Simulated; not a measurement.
# Lattice vibrations of LiFeCl$_{4}$ at Γ

Method: DFT PBE, scalar-relativistic, plane waves, PAW. Cutoff 420 eV, 6×6×6 k-points (Γ-centred), Gaussian smearing of 0.02 eV. Collinear spin, site moments 0.0, 3.6, 0.2, 0.2, 0.2, 0.2 μB. Phonons by linear response, acoustic sum rule imposed.

The cell, relaxed at this level:
```
Li Fe Cl
1.0
     3.70514    2.13916    3.50793
    -3.70514    2.13916    3.50793
     0.00000   -4.27833    3.50793
Li Fe Cl
1 1 4
Direct
  0.42523 0.42523 0.42523
  0.09834 0.09834 0.09834
  0.34541 0.86875 0.34541
  0.34541 0.34541 0.86875
  0.86875 0.34541 0.34541
  0.89556 0.89556 0.89556
```

The structure comes from a generated guess, relaxed at this level; another structure or a mixture of phases may lie lower. No dispersion correction is applied, so modes and constants that involve weak contacts between layers, chains or molecules come out too soft.

(1) Is this structure stable against zone-centre distortions?

(2) List the optical modes at Γ without the LO field (i marks imaginary ones).

## Answers

(1) Yes, at Γ: no optical mode is imaginary. Strains and other wave vectors aren't tested by this run.

(2)
| frequency (cm⁻¹) | degeneracy | IR intensity of the level ((D/Å)²/amu) |
| --- | --- | --- |
| 61 | 1 | 0.00 |
| 66 | 2 | 0.08 |
| 109 | 2 | 0.46 |
| 121 | 2 | 0.58 |
| 132 | 1 | 0.45 |
| 152 | 1 | 4.27 |
| 199 | 2 | 13.72 |
| 309 | 1 | 0.09 |
| 319 | 2 | 7.52 |
| 412 | 1 | 3.21 |

Timing: the PBE phonon run behind this took 2.7 min of wall time on 3 threads of AMD EPYC 9R45 (Zen 5), with a peak memory of 3.7 GiB. The command was `dft run input.yaml --threads 3 --pin off --max-ram 7680MiB --backend cpu --events-out ev --progress --plain --runs-dir out`. The host was shared with other jobs. The program was a development build.
